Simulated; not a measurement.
## Mg3ZrN under compression: one row to predict

The structure comes from a proposed guess, relaxed at this level; another structure or a mixture of phases may lie lower.

The calculation used DFT PBE, scalar-relativistic, plane waves, PAW. Plane waves to 420 eV, a 10×10×2 mesh through Γ for the 10-atom cell and 0.10 eV Gaussian smearing; no spin polarisation.

```xyz
10
Lattice="3.2347 0.0000 0.0000 0.0000 3.2347 0.0000 0.0000 0.0000 17.7033" Properties=species:S:1:pos:R:3 pbc="T T T"
Mg    1.6173    0.0000   14.2985
Mg    0.0000    1.6173    3.4048
Mg    1.6173    0.0000    9.9614
Mg    0.0000    1.6173    7.7419
Mg    0.0000    1.6173   12.1570
Mg    1.6173    0.0000    5.5464
Zr    0.0000    1.6173   16.5971
Zr    1.6173    0.0000    1.1062
N     1.6173    0.0000   16.5779
N     0.0000    1.6173    1.1254
```

The cell was set to several volumes, with shape and atoms relaxed at each where symmetry leaves them free. Pressure is positive in compression, and energies count from the lowest row. No row has a gap on its mesh.

```tsv
row	V (Å³/atom)	P (GPa)	ΔE (meV/atom)
1	16.301	9.04	57.7
2	16.856	?	?
3	17.412	3.95	12.6
4	17.968	1.79	2.9
5	18.523	0.01	0.0
6	19.079	-1.20	2.2
7	19.635	-2.34	7.9
8	20.376	-3.83	22.2
```

Question: Find B = −V·ΔP/ΔV from rows 4 and 6 and from rows 1 and 3, and from the two its slope B′ and its value B0 at zero pressure.

Answer: Rows 4 and 6 give −(17.968 + 19.079)/2 × (-1.20 − (1.79))/(19.079 − 17.968) = 49.9 GPa at a mean pressure of 0.30 GPa. Rows 1 and 3 give −(16.301 + 17.412)/2 × (3.95 − (9.04))/(17.412 − 16.301) = 77.2 GPa at a mean pressure of 6.49 GPa. So B′ = (77.2 − 49.9)/(6.49 − (0.30)) = 4.41 and B0 = 49.9 − 4.41 × (0.30) = 48.6 GPa. A third-order Birch–Murnaghan fit to all the energies gives B0 = 50.0 GPa and B′ = 5.8.

Question: Estimate the pressure and energy of row 2.

Answer: From row 5, V0 = 18.523 × (1 + (0.01)/48.6) = 18.527 Å³/atom. Murnaghan's form P = (B0/B′)·[(V0/V)^B′ − 1] gives (48.6/4.41) × [(18.527/16.856)^4.41 − 1] = 5.70 GPa; the computed pressure is 6.46 GPa, so the estimate is off by -0.76 GPa. The work of compression from row 3, with the mean of the two pressures, gives ΔE = 12.6 + (5.70 + 3.95)/2 × (17.412 − 16.856)/160.2 × 1000 = 29.3 meV/atom (1 eV/Å³ = 160.2 GPa); the computed value is 30.7 meV/atom.

All volumes keep the k mesh of the relaxed cell. A later test with randomly moved atoms came back to the same energy, though modes that don't fit the test's cell weren't probed.

Wall-clock times with 10 atoms in the input, where recorded: PBE cell relaxation (2 runs), 34 s to 3.5 min each; PBE fixed-volume relaxation (7 runs), 98 s to 3.4 min each. They ran on one thread of Intel Xeon at 2.7 GHz. Launch command: `dft run input.yaml --threads 1 --pin off --max-ram 2560MiB --backend cpu --events-out ev --progress --plain --runs-dir out`. The times give a sense of scale, and aren't a controlled comparison. The hosts were shared, so the times are rough. The program was a development build.
